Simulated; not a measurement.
An ordered 8-atom cell of Ga4BiP3 on the zincblende lattice (P-4m2) at its r2SCAN geometry, run in a plane-wave code at 2 levels of theory. No spin polarisation. The prototype was imposed, so other structures may be more stable.

The r2SCAN input:
```yaml
crystal:
  lattice:
    - [4.0028295672, 0.0, 0.0]
    - [0.0, 4.0028295672, 0.0]
    - [0.0, 0.0, 11.3698789222]
  atoms:
    - { symbol: P, position: [0.0, 0.0, 0.2322059017] }
    - { symbol: Ga, position: [0.0, 0.5, 0.1158309127] }
    - { symbol: P, position: [0.5, 0.5, 0.0] }
    - { symbol: Ga, position: [0.5, 0.0, 0.8841690873] }
    - { symbol: P, position: [0.0, 0.0, 0.7677940983] }
    - { symbol: Ga, position: [0.0, 0.5, 0.6520469355] }
    - { symbol: Bi, position: [0.5, 0.5, 0.5] }
    - { symbol: Ga, position: [0.5, 0.0, 0.3479530645] }
kpoints:
  mp_grid: { grid: [6, 6, 2] }
  band_path:
    path:
      - [0.0, 0.0, 0.0]
      - [0.0, 0.5, 0.0]
      - [0.5, 0.5, 0.0]
      - [0.0, 0.0, 0.5]
      - [0.0, 0.5, 0.5]
      - [0.5, 0.5, 0.5]
    npoints: 1
hamiltonian:
  xc: r2scan
scf:
  occupations: { method: fermi_dirac, width: 0.02 }
  n_extra_bands: 6
output:
  forces: true
  stress: true
  eigenvalues: true
  write_density: true
  write_potential: true
  elf: true
  volumetric_format: npy
```

Main results, then, where recorded, the levels near the gap in eV from the Fermi energy (columns number the bands from 0), one row a point of the path (Γ, X, M, Z, R, A):
```
Crystal: 8 atoms, lattice volume = 182.176 Å³
Symmetry: 8 space group operations
Space group: P-4m2 (ITA 115)
```
```
Basis set: ecut = 500 eV, 4665 PW (Γ)
k-points: 20 of 72
SCF 1 converged in 8 iterations: F = -29852.099813 eV  dr2 = 3.80e-8
Free energy (F): -29852.099813 eV
Fermi energy:    8.120978 eV
--- Forces (eV/Å), atoms counted from 1 ---
  atom   1  P       0.00000      0.00000    -0.00271
  atom   2  Ga      0.00000      0.00000    -0.00425
  atom   3  P       0.00000      0.00000      0.00000
  atom   4  Ga      0.00000      0.00000      0.00425
  atom   5  P       0.00000      0.00000      0.00271
  atom   6  Ga      0.00000      0.00000    -0.00435
  atom   7  Bi      0.00000      0.00000      0.00000
  atom   8  Ga      0.00000      0.00000      0.00435
--- Stress (GPa, compression-positive) ---
       -0.039829       0.000000       0.000000
        0.000000      -0.039829       0.000000
        0.000000       0.000000      -0.035165
  P = ⅓ Tr σ = -0.0383 GPa (-0.383 kbar)
```
```tsv
band_36	band_37	band_38	band_39	band_40	band_41	band_42	band_43
-2.274	-2.274	-0.935	-0.241	-0.241	0.194	0.528	0.688
-2.657	-2.606	-2.098	-1.984	-0.238	0.414	0.471	1.746
-4.333	-3.824	-3.511	-3.511	-3.147	0.468	0.989	0.989
-2.567	-2.010	-2.010	-0.480	-0.480	0.467	0.643	1.311
-3.096	-2.666	-2.657	-2.614	-0.244	1.180	1.354	1.388
-4.196	-3.964	-3.809	-3.809	-3.404	1.406	1.958	1.961
```

With r2SCAN the valence top lies at X and the conduction bottom at Γ, 0.432 eV higher; the smallest vertical gap, at Γ, is 0.434 eV. Least and direct gap differ so little that the kind isn't settled.

**Question.** In the first input these blocks are replaced (the band path and keys that only write files left aside):
```yaml
kpoints:
  mp_grid: { grid: [4, 4, 2] }
hamiltonian:
  xc: hse06
```
What comes out?

**Answer.**
```
Basis set: ecut = 420 eV, 3565 PW (Γ)
k-points: 12 of 32
SCF 1 converged in 13 iterations: F = -29797.256519 eV  dr2 = 3.07e-10
Exchange kernel: α = 0.2500, screened, ω = 0.2079 Å⁻¹, Wigner–Seitz truncation, v(0) = 1038.7426 eV·Å³, q-mesh 4×4×2
SCF 2 stopped early in 7 iterations: F = -29804.768494 eV  dr2 = 3.39e-6
hybrid outer 1: dexx = +4.280e-2 eV, tail = 1.41e-4 eV
SCF 3 converged in 7 iterations: F = -29804.767586 eV  dr2 = 2.80e-10
hybrid outer 2: dexx = +5.718e-6 eV, tail = 9.32e-8 eV, Δε = 3.88e-3 eV, ΔF = 3.75e-3 eV/Å
SCF 4 converged in 2 iterations: F = -29804.767585 eV  dr2 = 2.74e-9
hybrid outer 3: dexx = +6.485e-9 eV, tail = 6.91e-9 eV, Δε = 1.21e-4 eV, ΔF = 1.70e-4 eV/Å
Free energy (F): -29804.767585 eV
Fermi energy:    8.132333 eV
--- Forces (eV/Å), atoms counted from 1 ---
  atom   1  P       0.00000      0.00000    -0.00433
  atom   2  Ga      0.00000      0.00000      0.00631
  atom   3  P       0.00000      0.00000      0.00000
  atom   4  Ga      0.00000      0.00000    -0.00631
  atom   5  P       0.00000      0.00000      0.00433
  atom   6  Ga      0.00000      0.00000    -0.07696
  atom   7  Bi      0.00000      0.00000      0.00000
  atom   8  Ga      0.00000      0.00000      0.07696
--- Stress (GPa, compression-positive) ---
        0.671763       0.000000       0.000000
        0.000000       0.671763       0.000000
        0.000000       0.000000      -0.219993
  P = ⅓ Tr σ = 0.3745 GPa (3.745 kbar)
```
```tsv
band_36	band_37	band_38	band_39	band_40	band_41	band_42	band_43
-2.559	-2.559	-1.143	-0.422	-0.422	0.367	0.754	0.864
-2.974	-2.907	-2.365	-2.220	-0.399	0.605	0.672	2.028
-4.723	-4.191	-3.830	-3.830	-3.410	0.583	1.175	1.175
-2.805	-2.285	-2.285	-0.653	-0.653	0.682	0.814	1.548
-3.342	-2.974	-2.973	-2.914	-0.404	1.420	1.599	1.622
-4.589	-4.336	-4.137	-4.137	-3.662	1.567	2.111	2.183
```
HSE06 gives an indirect gap of 0.77 eV, from X to Γ; the least direct gap is 0.79 eV at Γ. The mean pressure at these positions is +0.4 GPa, compression counted positive. (The program warns that its thresholds are loose for a hybrid's stress.)

The hybrids run on coarser meshes, which limits their stresses and small splittings of levels.

Totals of different functionals can't be compared.

Spin-orbit coupling is left out; in compounds of Pb, Bi, Tl or Hg it can lower a gap by up to about 1 eV, split its edges or invert the bands.

Cost: 5 timed runs behind this (inputs of 8 atoms) needed 16 to 46 s of wall time each (median 37 s), on 2 threads of AMD EPYC 7R13 (Zen 3), plus one NVIDIA H100 GPU for one of the runs. For example: r2SCAN single point, 16 s on 2 threads; HSE06 single point, 37 s on one NVIDIA H100 GPU, with 2 threads; r2SCAN relaxation, 46 s on 2 threads. Launch command of the longest: `dft run input.yaml --threads 2 --pin off --max-ram 20275MiB --backend cpu --events-out ev --progress --plain --runs-dir out`. Each time covers all that its run computed. The hosts were shared, and the program was a development build.
